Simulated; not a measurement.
Theory: DFT PBE, scalar-relativistic, plane waves, PAW. All cells share a 420 eV cutoff and Γ-centred k meshes spaced about 0.3 Å⁻¹ or finer (0.25 for metals, 2π included). No spin polarisation in the final relaxations.

These are static total energies at zero pressure. All come from trial cells, and lower structures may exist.

Question: Order these relaxed structures of ZnIn2Te4 by energy, lowest first, with the energy over the lowest of them.
A.

Space group I-42m (No. 121). a = 6.308 Å, b = 6.308 Å, c = 12.442 Å, α = 90.00°, β = 90.00°, γ = 90.00°
```json
{"atom": "Zn", "site": "2a", "symmetry": "-42m", "x": "0.0000", "y": "0.0000", "z": "0.0000"}
{"atom": "In", "site": "4d", "symmetry": "-4..", "x": "0.5000", "y": "0.0000", "z": "0.2500"}
{"atom": "Te", "site": "8i", "symmetry": "..m", "x": "0.7377", "y": "0.2623", "z": "0.1078"}
```

B.

Space group R-3m:H (No. 166). a = 4.269 Å, b = 4.269 Å, c = 39.209 Å, α = 90.00°, β = 90.00°, γ = 120.00°
| atom | site | symmetry | x | y | z |
| --- | --- | --- | --- | --- | --- |
| Zn | 3a | -3m | 0.0000 | 0.0000 | 0.0000 |
| In | 6c | 3m | 0.6667 | 0.3333 | 0.9087 |
| Te | 6c | 3m | 0.0000 | 0.0000 | 0.8691 |
| Te | 6c | 3m | 0.0000 | 0.0000 | 0.7066 |

Answer: A (0 meV/atom), B (160 meV/atom). Forms: A I-42m; B R-3m. Counting Te atoms around In and Zn (those within 1.25 times the shortest such distance or 1.15 times the sum of covalent radii; a plus sign parts nearer from farther groups): A has Zn 4, In 4; B has Zn 6, In 3+3.

Weakly bound directions are ill-defined at this level, which has no dispersion term (R-3m), and this can change margins and order among such cells. These runs have no spin–orbit coupling, which can matter for Te. With atoms moved at random, I-42m came back. Without a clear test, and held by symmetry: R-3m. The part of the Crystallography Open Database at hand lists ZnIn2Te4 in space group No. 82, which no cell shown has. Some candidate types were left out of the draw beforehand, so a known form may be missing.

Run times: 4 of the runs behind this (PBE cell relaxation; inputs of 7 atoms) took 36 s to 11 min of wall time each, on one thread of Intel Xeon 6975P-C (Granite Rapids). Launch command: `dft run input.yaml --threads 1 --pin off --max-ram 2560MiB --backend cpu --events-out ev --progress --plain --runs-dir out`. The hosts were shared, and the program was a development build.
